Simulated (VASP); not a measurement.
# GaAs: convergence, relaxation of the cell

GaAs, F-43m (no. 216), 2 atoms in the cell. PBE; PAW potentials As, Ga_d (PBE set). VASP 6.6.1.

Wanted: cell volume within 0.2 %; lattice lengths within 0.1 %; shortest distances from each atom, periodic images included within 0.005 Å.

What the run is for: cell.

Caution: the series after EDIFF ran at its loose choice, so their scatter is partly unfinished convergence.

The series start from Plane-wave cutoff (eV): 430; k-point mesh: 6 × 6 × 6; Relaxation passes: 2; Ionic threshold (EDIFFG): -0.005; Electronic threshold (eV): 1e-6; Precision mode (PREC): Accurate; Relaxation algorithm: IBRION=2 POTIM=0.5. Each series keeps the choices made before it, and each single choice may use up half of a tolerance. Times cover all steps of a run.

## Plane-wave cutoff (eV)

| Plane-wave cutoff (eV) | Cell volume (Å³) | Lattice lengths, largest deviation against the largest value | Shortest distances from each atom, periodic images included, largest deviation (Å) | Time (s) |
|---|---|---|---|---|
| 280 | 47.1 | 0.29 % | 0.0071 | 76 |
| 330 | 47.46 | 0.031 % | 0.0008 | 62 |
| 370 | 47.35 | 0.1 % | 0.0026 | 112 |
| 430 | 47.39 | 0.082 % | 0.0020 | 76 |
| 500 | 47.49 | 0.0098 % | 0.0003 | 92 |
| 600 | 47.49 | 0.0071 % | 0.0002 | 94 |
| 750 (reference) | 47.5 | 0 % | 0.0000 | 120 |

Chosen: 500, the loosest value from which every tighter one stays within half of the tolerance.

## k-point mesh

| k-point mesh | Cell volume (Å³) | Lattice lengths, largest deviation against the largest value | Shortest distances from each atom, periodic images included, largest deviation (Å) | Time (s) |
|---|---|---|---|---|
| 3 × 3 × 3 | 49.77 | 1.6 % | 0.0391 | 62 |
| 4 × 4 × 4 | 47.66 | 0.12 % | 0.0029 | 72 |
| 5 × 5 × 5 | 47.52 | 0.021 % | 0.0005 | 74 |
| 6 × 6 × 6 | 47.49 | 0.002 % | 0.0001 | 92 |
| 7 × 7 × 7 | 47.51 | 0.01 % | 0.0003 | 142 |
| 9 × 9 × 9 (reference) | 47.49 | 0 % | 0.0000 | 203 |

Chosen: 5 × 5 × 5.

## Relaxation passes

| Relaxation passes | Cell volume (Å³) | Lattice lengths, largest deviation against the largest value | Shortest distances from each atom, periodic images included, largest deviation (Å) | Time (s) |
|---|---|---|---|---|
| 1 | 47.57 | 0.033 % | 0.0008 | 43 |
| 2 | 47.52 | 0 % | 0.0000 | 74 |
| 3 (reference) | 47.52 | 0 % | 0.0000 | 86 |

Chosen: 1.

## Ionic threshold (EDIFFG)

| Ionic threshold (EDIFFG) | Cell volume (Å³) | Lattice lengths, largest deviation against the largest value | Shortest distances from each atom, periodic images included, largest deviation (Å) | Time (s) |
|---|---|---|---|---|
| -0.05 | 47.57 | 0.042 % | 0.0010 | 51 |
| -0.02 | 47.57 | 0.042 % | 0.0010 | 43 |
| -0.01 | 47.57 | 0.042 % | 0.0010 | 39 |
| -0.005 | 47.57 | 0.042 % | 0.0010 | 43 |
| -0.002 (reference) | 47.51 | 0 % | 0.0000 | 92 |

Chosen: -0.002; the next looser run is off by more than half of the tolerance, so convergence isn't shown beyond this value.

## Electronic threshold (eV)

| Electronic threshold (eV) | Cell volume (Å³) | Lattice lengths, largest deviation against the largest value | Shortest distances from each atom, periodic images included, largest deviation (Å) | Time (s) |
|---|---|---|---|---|
| 0.0001 | 47.52 | 0.0084 % | 0.0002 | 151 |
| 1e-5 | 47.53 | 0.016 % | 0.0004 | 93 |
| 1e-6 | 47.51 | 0.00074 % | 0.0000 | 92 |
| 1e-7 (reference) | 47.51 | 0 % | 0.0000 | 87 |

Chosen: 0.0001.

The chosen value ran slower here than the next tighter one.

## Precision mode (PREC)

| Precision mode (PREC) | Cell volume (Å³) | Lattice lengths, largest deviation against the largest value | Shortest distances from each atom, periodic images included, largest deviation (Å) | Time (s) |
|---|---|---|---|---|
| Normal | 47.5 | 0.017 % | 0.0004 | 47 |
| Accurate (reference) | 47.52 | 0 % | 0.0000 | 151 |

Chosen: Normal.

## Relaxation algorithm

| Relaxation algorithm | Cell volume (Å³) | Lattice lengths, largest deviation against the largest value | Shortest distances from each atom, periodic images included, largest deviation (Å) | Time (s) |
|---|---|---|---|---|
| IBRION=2 POTIM=0.5 | 47.5 | 0 % | 0.0000 | 47 |
| IBRION=2 POTIM=0.2 | 47.49 | 0.0074 % | 0.0002 | 72 |
| IBRION=1 POTIM=0.5 | 47.53 | 0.025 % | 0.0006 | 50 |
| IBRION=1 POTIM=0.2 | 47.49 | 0.0015 % | 0.0000 | 56 |

Chosen: IBRION=2 POTIM=0.5; no other choice that stays within half of the tolerance saves 30 % of the time.

## All choices together

| Input | Cell volume (Å³) | Lattice lengths, largest deviation against the largest value | Shortest distances from each atom, periodic images included, largest deviation (Å) | Time (s) |
|---|---|---|---|---|
| the program's defaults (naive) | 47.55 | 0.015 % | 0.0004 | 8.7 |
| chosen settings | 47.5 | 0.024 % | 0.0006 | 47 |
| reference settings throughout | 47.53 | 0 % | 0.0000 | 231 |

The chosen settings stay within the tolerance of the reference run, but the reference itself isn't shown to be converged in: Ionic threshold (EDIFFG).

Values of the reference run: Lattice lengths: 4.066, 4.066, 4.066 Å; Shortest distances from each atom, periodic images included: 2.49, 2.49, 2.49, 2.49, 2.49, 2.49, 2.49, 2.49 Å.

## The input

INCAR.step1:
```
GGA      = PE             # functional
ISMEAR   = 0              # smearing method
SIGMA    = 0.03           # smearing width, eV
LWAVE    = F              # write WAVECAR
LCHARG   = F              # write CHGCAR
NSW      = 80             # ionic steps
PREC     = Normal         # precision mode
LASPH    = T              # aspherical terms in the spheres
LREAL    = F              # projectors in reciprocal space
ALGO     = Normal         # electronic algorithm
EDIFF    = 1E-4           # SCF threshold, eV
NELM     = 120            # most SCF steps
GGA_COMPAT= F            
IBRION   = 2              # ionic algorithm
ISIF     = 3              # what is computed and relaxed
EDIFFG   = -0.002         # ionic threshold
NELMIN   = 4            
ENCUT    = 500            # plane-wave cutoff, eV
EFERMI   = MIDGAP       
POTIM    = 0.5            # step
```

INCAR.step2, as INCAR.step1 but for:
```
- NSW = 80
- IBRION = 2
- ISIF = 3
- EDIFFG = -0.002
- NELMIN = 4
- POTIM = 0.5
+ ISIF = 2
```

KPOINTS:
```
Automatic mesh
0
Gamma
  5 5 5
  0 0 0
```

POSCAR.step1:
```
GaAs
1.0
    0.0000000000      2.8268500000      2.8268500000
    2.8268500000      0.0000000000      2.8268500000
    2.8268500000      2.8268500000      0.0000000000
As Ga
1 1
Direct
    0.7500000000      0.7500000000      0.7500000000
    0.0000000000      0.0000000000      0.0000000000
```

Commands (each step's output is kept before the next begins):
```
cat potpaw_PBE.64/As/POTCAR potpaw_PBE.64/Ga_d/POTCAR > POTCAR
cp INCAR.step1 INCAR
cp POSCAR.step1 POSCAR
mpirun -np 1 vasp_std > vasp.out
cp CONTCAR POSCAR
cp INCAR.step2 INCAR
mpirun -np 1 vasp_std > vasp.out
```

The naive input happens to agree within the tolerance here, in 8.7 s.

The chosen input took VASP 6.6.1 47 s on 1 core (Intel Xeon Platinum 8175M @ 2.50GHz (Skylake/Cascade Lake)), a shared host.
